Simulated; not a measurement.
Structure: MgF₂ in the fluorite structure, at its r2SCAN minimum. The symmetry is Fm-3m (No. 225, cubic); conventional cell a = 4.923 Å, 9.94 Å³ an atom. Around Mg lie 8 F at 2.13 Å; around F lie 4 Mg at 2.13 Å.

```xyz
3
Lattice="0.0000 2.4613 2.4613 2.4613 0.0000 2.4613 2.4613 2.4613 0.0000" Properties=species:S:1:pos:R:3 pbc="T T T"
Mg    0.0000    0.0000    0.0000
F     1.2307    1.2307    1.2307
F     3.6920    3.6920    3.6920
```

The questions ask for values computed with a PAW code on this geometry. No spin polarisation and no zero-point or thermal motion; the cell was built from a prototype and may be hypothetical.

**Question.** What gap does PBE give, and where are the band edges?

**Answer.** With PBE the valence top lies at X and the conduction bottom at Γ, 6.50 eV higher; the smallest vertical gap, at Γ, is 7.17 eV.

**Question.** Estimate the gap with r2SCAN on 10×10×10.

**Answer.** With r2SCAN the valence top lies at X and the conduction bottom at Γ, 7.34 eV higher; the smallest vertical gap, at Γ, is 8.03 eV. The gap differs by +0.84 eV from PBE's.

**Question.** Estimate the gap with r2SCANh on 6×6×6.

**Answer.** With r2SCANh the valence top lies at X and the conduction bottom at Γ, 8.40 eV higher; the smallest vertical gap, at Γ, is 9.10 eV. The gap differs by +1.90 eV from PBE's.

**Question.** What does HSE06 give for the gap (6×6×6 mesh)?

**Answer.** With HSE06 the valence top lies at X and the conduction bottom at Γ, 8.70 eV higher; the smallest vertical gap, at Γ, is 9.41 eV. The gap differs by +2.20 eV from PBE's.

**Question.** What does PBE0 give for the gap (6×6×6 mesh)?

**Answer.** With PBE0 the valence top lies at X and the conduction bottom at Γ, 9.47 eV higher; the smallest vertical gap, at Γ, is 10.17 eV. The gap differs by +2.97 eV from PBE's.

**Question.** Order these levels by the gap that they give, smallest first.
A. LDA
B. PBE
C. r2SCAN
D. r2SCANh
E. PBE0
F. HSE06
G. DDH-PBE0

**Answer.** A (6.18 eV), B (6.50 eV), C (7.34 eV), D (8.40 eV), F (8.70 eV), E (9.47 eV), G (12.11 eV).

**Question.** What does G0W0@PBE with 220 empty bands, a screening cutoff of 220 eV and a 6×6×6 mesh give?

**Answer.** 10.43 eV (PBE's gap over the path plus the quasiparticle shift read on the mesh). Over the mesh points the PBE gap of 6.50 eV becomes a quasiparticle gap of 10.43 eV (X to Γ), a change of +3.93 eV. Renormalisation factors Z lie between 0.81 and 0.89. No extrapolation in bands, cutoff or mesh was made for G0W0.

**Question.** Roughly how does the cost of the HSE06 run (6×6×6) compare with r2SCAN's (10×10×10)?

**Answer.** About 11 times as much (50 core-seconds against 4 core-seconds, on 2 threads of Arm Neoverse V1, with other jobs on the host).

**Question.** What are ε∞ and the Born charges with r2SCAN?

**Answer.** The electronic dielectric tensor ε∞ is 2.06 in all directions. Born charges, averaged over directions: Mg +2.11, F -1.05 e.

**Question.** Relaxed again with PBEsol, is the cell stable at the zone centre, and where do its optical modes lie?

**Answer.** All optical modes at Γ are real, from 252 to 391 cm⁻¹ without the longitudinal term; this says nothing of other wave vectors. With the long-range field the highest mode reaches 539 cm⁻¹.

**Question.** Going by these computed values, what does each step up buy?

**Answer.** r2SCAN covers 38 % of the step from PBE to HSE06, while HSE06 needs about 11 times r2SCAN's cost (on a coarser mesh). Among these functionals the gap stays indirect.

The meshes of the hybrids are coarse, so their gaps aren't converged to the digits shown.

Set aside, since their points miss a band edge that the other levels read or their mesh is too coarse: LC-ωPBE.
